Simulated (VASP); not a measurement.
Write the native input for VASP 6.6.1 that does the following.

- Task: relaxation of cell and atoms
- Functional: PBE
- Potentials or basis: VASP PAW PBE potentials, release 64 (Ge_d)
- Cutoff: 600 eV
- k mesh: 21 × 21 × 21
- Occupations: gaussian, width 0.1 eV
- Spin: no spin polarisation
- Dipole correction: no
- Further INCAR settings: ALGO = Fast; EDIFF = 1e-06; IBRION = 2; EDIFFG = -0.01; NSW = 100; ISIF = 3

The structure of Ge lies in POSCAR:

```
Ge
1.0
    1.6435610230      0.9489103991      2.1337321190
   -1.6435610230      0.9489103991      2.1337321190
    0.0000000000     -1.8978207981      2.1337321190
Ge
1
Direct
    0.0000000000      0.0000000000      0.0000000000
```

The cell was built by a generator and needn't be a form met in nature.

These files were run (other wordings do the same):

INCAR

```
SYSTEM = Ge
  ALGO = Fast
  EDIFF = 1E-6
  EDIFFG = -0.01
  ENCUT = 600
  GGA = PE
  IBRION = 2
  ISIF = 3
  ISMEAR = 0
  LASPH = .TRUE.
  LCHARG = .FALSE.
  LREAL = .FALSE.
  LWAVE = .FALSE.
  NELM = 100
  NSW = 100
  PREC = Accurate
  SIGMA = 0.1
```

KPOINTS

```
k-points
0
G
  21 21 21
  0 0 0
```

Potentials or basis: VASP PAW PBE potentials, release 64 (Ge_d).

Command:

```sh
$ cat potpaw_PBE.64/Ge_d/POTCAR > POTCAR
$ mpirun -np 1 vasp_std > vasp.out
```

Results of the run:

The relaxed volume is 19.59 Å³/atom. The relaxed cell is a = 3.025 Å, b = 3.025 Å, c = 3.025 Å, α = 60.03°, β = 60.03°, γ = 60.03°, the space group after relaxing (to 0.05 Å) is Fm-3m (No. 225) and the energy gained by relaxing is 36.7 meV/atom. The ionic steps are 20. The pressure after relaxing is 0.0 GPa and the band gap on the k mesh is none (metal or under the smearing width).

Wall time 17 min on 1 thread of Intel(R) Xeon(R) Platinum 8488C (Sapphire Rapids), with other jobs on the host, peak memory 0.41 GiB.
